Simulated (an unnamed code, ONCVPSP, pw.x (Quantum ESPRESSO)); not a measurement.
**What a changed setting does to a pw.x run (diamond Si)**

Potential: optimised norm-conserving Vanderbilt (ONCV), ONCVPSP 4.0.1, PBEsol; core [Ne], reference 3s2 3p2; waves: 3s: rc 1.65 bohr, ncon 4, nbas 9, qcut 3.8 1/bohr, 2 projectors, debl 2.7 Ha; 3p: rc 2.20 bohr, ncon 5, nbas 9, qcut 3.1 1/bohr, 1 projector; d scattering state at 0.1 Ha: rc 2.05 bohr, ncon 4, nbas 8, qcut 4.4 1/bohr, 2 projectors, debl 3.7 Ha; local part: polynomial inside 1.30 bohr (lpopt 5, dvloc0 1 Ha); core correction: Teter function fitted to the true core (icmod 2), fcfact 0.75.

The reference run (k-mesh 9³, cutoffs 95/380 Ry, Fermi–Dirac 0.01 Ry, mixing_beta 0.4, conv_thr 1e-9, no spin) gives -0.61 GPa at 20.005 Å³/atom, where all-electron LAPW gives 0.14 GPa. This run, with its own iteration cap, changes conv_thr to 1.0, a wrong or extreme entry chosen on purpose.

```
&control
  calculation='scf', prefix='x', pseudo_dir='./', outdir='./tmp', tstress=.true., disk_io='none'
/
&system
  ibrav=0, nat=2, ntyp=1, ecutwfc=95, ecutrho=380, nbnd=11,
  occupations='smearing', smearing='fd', degauss=0.01
/
&electrons
  conv_thr=1, mixing_beta=0.4, electron_maxstep=70
/
ATOMIC_SPECIES
Si 1.0 Si.UPF
CELL_PARAMETERS angstrom
  0.00000000 2.71464380 2.71464380
  2.71464380 0.00000000 2.71464380
  2.71464380 2.71464380 0.00000000
ATOMIC_POSITIONS crystal
Si 0.0000 0.0000 0.0000
Si 0.2500 0.2500 0.2500
K_POINTS automatic
9 9 9 0 0 0
```

```bash
pw.x < Si.scf.in > Si.scf.out
```

**Question.** How does the run end?

**Answer.** It converges in 1 iterations; the free energy moves by +29.6 meV/atom and the pressure by +5.93 GPa. The result is not a property of the crystal.

```
Message from routine setup:
     using ibrav=0 with symmetry is DISCOURAGED, use correct ibrav instead
     lattice parameter (alat)  =       7.2548  a.u.
     unit-cell volume          =     270.0009 (a.u.)^3
     number of electrons       =         8.00
     number of Kohn-Sham states=           11
     kinetic-energy cutoff     =      95.0000  Ry
     charge density cutoff     =     380.0000  Ry
     scf convergence threshold =      1.0E+00
     Exchange-correlation= PBESOL
     number of k points=    35  Fermi-Dirac smearing, width (Ry)=  0.0100
     iteration #  1     ecut=    95.00 Ry     beta= 0.40
     the Fermi energy is     6.0366 ev
!    total energy              =     -21.21230996 Ry
     estimated scf accuracy    <       0.05627144 Ry
     smearing contrib. (-TS)   =      -0.00013803 Ry
     The total energy is F=E-TS. E is the sum of the following terms:
     one-electron contribution =       4.98388141 Ry
     hartree contribution      =       1.16774202 Ry
     xc contribution           =     -10.56264737 Ry
     ewald contribution        =     -16.80114799 Ry
     convergence has been achieved in   1 iterations
          total   stress  (Ry/bohr**3)                   (kbar)     P=       53.18
     Message from routine punch:
     Nothing written, as per user request (disk_io='none')
```

The run took about 9 s on one core of a shared host (Intel(R) Xeon(R) Processor @ 2.60GHz, 24 threads, 32 GiB, load 6).

The version of Quantum ESPRESSO was 7.5.
